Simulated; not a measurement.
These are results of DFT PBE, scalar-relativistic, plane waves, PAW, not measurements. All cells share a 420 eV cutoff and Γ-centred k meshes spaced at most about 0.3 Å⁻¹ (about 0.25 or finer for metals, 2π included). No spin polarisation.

Temperature and zero-point effects are left out.

Two forms of AlRu were relaxed alike.

A.

```xyz
2
Lattice="2.8960 0.0000 0.0000 -1.4480 2.5080 0.0000 0.0000 0.0000 3.8894" Properties=species:S:1:pos:R:3 pbc="T T T"
Al    0.0000    0.0000    0.0000
Ru    1.4480    0.8360    1.9447
```

B.

```xyz
4
Lattice="2.8770 0.0000 0.0000 -1.4385 2.4915 0.0000 0.0000 0.0000 7.9095" Properties=species:S:1:pos:R:3 pbc="T T T"
Al    0.0000    0.0000    0.0000
Al    0.0000    0.0000    3.9548
Ru    0.0000    1.6610    1.9774
Ru    1.4385    0.8305    5.9321
```

Question: Which would you expect to be lower, and how large is the difference?

Answer: A is lower, by 100 meV/atom. A has space group P-6m2 (No. 187), 14.1 Å³/atom and no gap on its mesh; B has Al and Ru ordered on dhcp sites, space group P6_3/mmc (No. 194), 14.2 Å³/atom and no gap. In A, Al is surrounded by 6 Ru at 2.56 Å and 6 Al at 2.90 Å; Ru is surrounded by 6 Al at 2.56 Å and 6 Ru at 2.90 Å. In B, around Al lie 6 Ru at 2.58 Å and 6 Al at 2.88 Å; Ru has 6 Al at 2.58 Å and 6 Ru at 2.88 Å. Both come from invented guesses. The lowest form computed isn't among them: it has the caesium chloride type, space group Pm-3m (No. 221), 13.5 Å³/atom, is reached from a cell as deposited in COD and lies 172 meV/atom below the best shown.

Cells relaxed within their symmetry can be saddle points. Some types were kept out of the candidates beforehand, so the set may lack a known form.
